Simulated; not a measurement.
## What a trial cell of Hf3H relaxes into

All numbers below come from an electronic-structure code, DFT PBE, scalar-relativistic, plane waves, PAW. Cutoff 420 eV, Γ-centred k mesh, Gaussian smearing, no spin polarisation in the final step.

The start puts Hf3H on the A15 structure type (Pm-3n, No. 223), with H in place of Si, Hf in place of Cr, at a guessed volume.

```yaml
crystal:
  lattice:
    - [5.12024, 0.00000, 0.00000]
    - [0.00000, 5.12024, 0.00000]
    - [0.00000, 0.00000, 5.12024]
  atoms:
    - { symbol: Hf, position: [0.00000, 0.50000, 0.25000] }
    - { symbol: Hf, position: [0.00000, 0.50000, 0.75000] }
    - { symbol: Hf, position: [0.25000, 0.00000, 0.50000] }
    - { symbol: Hf, position: [0.75000, 0.00000, 0.50000] }
    - { symbol: Hf, position: [0.50000, 0.75000, 0.00000] }
    - { symbol: Hf, position: [0.50000, 0.25000, 0.00000] }
    - { symbol: H, position: [0.00000, 0.00000, 0.00000] }
    - { symbol: H, position: [0.50000, 0.50000, 0.50000] }
```

Cell and atoms relax at zero pressure; the relaxation can't lower the symmetry of the start. After a coarse first stage the cell is made exact in the group found at 0.06 Å.

Energies over the elements count from the elements' standard structures at the same level (H₂ as a molecule), with no empirical corrections.

(1) Which crystal results?

(2) What are its volume, energy, density and gap?

Results:

(1) It keeps Pm-3n (No. 223). The result has the A15 structure. Conventional cell: a = 5.348 Å. Hf has 2 Hf at 2.67 Å, 4 H at 2.99 Å and 8 Hf at 3.28 Å; H has 12 Hf at 2.99 Å.

Space group Pm-3n (No. 223). a = 5.348 Å, b = 5.348 Å, c = 5.348 Å, α = 90.00°, β = 90.00°, γ = 90.00°
```csv
atom,site,symmetry,x,y,z
Hf,6c,-4m.2,0.0000,0.5000,0.2500
H,2a,m-3.,0.0000,0.0000,0.0000
```

(2) The volume per atom is 19.12 Å³ and the density is 11.65 g/cm³. The energy over the elements is 0.83 eV/atom. The gap on the 8×8×8 mesh is 0 eV (a metal).

The final run used a 8×8×8 mesh on its 8-atom cell and 0.10 eV smearing. For metals, differences of a few meV/atom aren't resolved. Spin–orbit coupling is left out. Symmetry constrained the relaxation, so the result can be a saddle point.

Cost: 3 runs of about 4.3 core-minutes in all, on Arm Neoverse V1 (shared hosts).